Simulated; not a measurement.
The system is CuO.

```
Cu O
1.0
     2.55255    0.00000    0.00000
     0.00000    2.55255    0.00000
     0.00000    0.00000    2.55255
Cu O
1 1
Direct
  0.00000 0.00000 0.00000
  0.50000 0.50000 0.50000
```

Measurements of this composition are mostly on another form, of space group No. 15.

- Program: an electronic-structure code
- Task: relaxation of cell and atoms
- Functional: PBE
- Potentials or basis: built-in PAW
- Cutoff: 420 eV (not typed: the program's choice for these potentials)
- k mesh: 10 × 10 × 10
- Occupations: fermi-dirac, width 0.05 eV
- Spin: no spin polarisation
- Hubbard terms: Cu d U = 3 eV

At the start: volume 8.32 Å³/atom.

Problem. How do energy, volume and symmetry change on relaxing?

Solution. It ends after 9 steps and the volume is 9.26 Å³/atom (+11.4 %); space group Pm-3m (No. 221, to 0.05 Å).

Step by step:
| step | energy change (eV) | largest force (eV/Å) | volume (Å³) |
| --- | --- | --- | --- |
| 1 | 0.0000 | 0.0000 | 16.63 |
| 2 | -0.0787 | 0.0000 | 17.43 |
| 3 | -0.1068 | 0.0000 | 18.27 |
| 4 | -0.1068 | 0.0000 | 18.41 |
| 5 | -0.1068 | 0.0000 | 18.42 |
| 6 | -0.1205 | 0.0000 | 18.42 |
| 7 | -0.1204 | 0.0000 | 18.52 |
| 8 | -0.1204 | 0.0000 | 18.53 |
| 9 | -0.1209 | 0.0000 | 18.53 |

Final structure:
```yaml
crystal:
  lattice:
    - [2.64611, 0.00000, 0.00000]
    - [0.00000, 2.64611, 0.00000]
    - [0.00000, 0.00000, 2.64611]
  atoms:
    - { symbol: Cu, position: [0.00000, 0.00000, 0.00000] }
    - { symbol: O, position: [0.50000, 0.50000, 0.50000] }
```

Caveat: the plane-wave basis is chosen anew once the cell has moved, so the energies of steps on either side of that aren't comparable; the pressure holds a Pulay correction of +0.7 GPa for the finite cutoff; an odd number of electrons without spin polarisation forces a metal; a magnetic or distorted state may lie lower; the run has no spin polarisation; U without spin polarisation on a metal has little footing.

Timing: the PBE+U cell relaxation behind this (2 atoms in its input) took 7.9 s on 2 threads of Arm Neoverse V2, with a peak memory of 0.3 GiB. The command was `dft run input.yaml --threads 2 --pin off --max-ram 5632MiB --backend cpu --events-out ev --progress --plain --runs-dir out`. The host was shared, so the time is rough. The program was a development build.
